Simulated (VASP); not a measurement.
The system is SmO.

```
CELL_PARAMETERS angstrom
0.00000 3.07984 3.07984
3.07984 0.00000 3.07984
3.07984 3.07984 0.00000
ATOMIC_POSITIONS crystal
Sm 0.00000 0.00000 0.00000
Sm 0.50000 0.50000 0.50000
O 0.25000 0.25000 0.25000
O 0.75000 0.75000 0.75000
```

The cell comes from a database or a generator and needn't be the stable form of this composition.

Base run:

- Program: VASP 6.6.1
- Functional: PBE
- Potentials or basis: VASP PAW PBE potentials, release 64 (Sm, O)
- Cutoff: 520 eV
- k mesh: 6 × 6 × 6
- Occupations: fermi-dirac, width 0.05 eV
- Spin: collinear spin, ferromagnetic start
- Starting moments: [5.0, 5.0, 0.0, 0.0] μB

Its results: band gap on the k mesh none (metal or under the smearing width); pressure -0.9 GPa; net moment 11.97 μB per cell; site moments Sm +5.65; O -0.08 μB.

Question: The run is repeated on the same cell with these changes: spin from collinear spin, ferromagnetic start to collinear spin, antiferromagnetic start; moments at the start from [5.0, 5.0, 0.0, 0.0] to [5.0, -5.0, 0.0, 0.0]. What comes out?

Answer: Band gap on the k mesh none (metal or under the smearing width); pressure -0.7 GPa; net moment 0.00 μB per cell; site moments Sm +5.42, -5.42; O +0.00 μB.

Caveats: the magnetic or orbital state may not be the lowest; spin-orbit coupling is left out, which moves the levels of the heavy elements; without U or exact exchange the f levels are misplaced, which can close gaps and shift moments and volumes.

Run times: of two timed runs behind this (PBE single point; inputs of 4 atoms), the shorter took 50 s of wall time and the longer 53 s, on one MPI rank of Intel Xeon 6975P-C (Granite Rapids). Launch command: `mpirun -np 1 vasp_std > vasp.out`. The hosts were shared, so the times are rough.
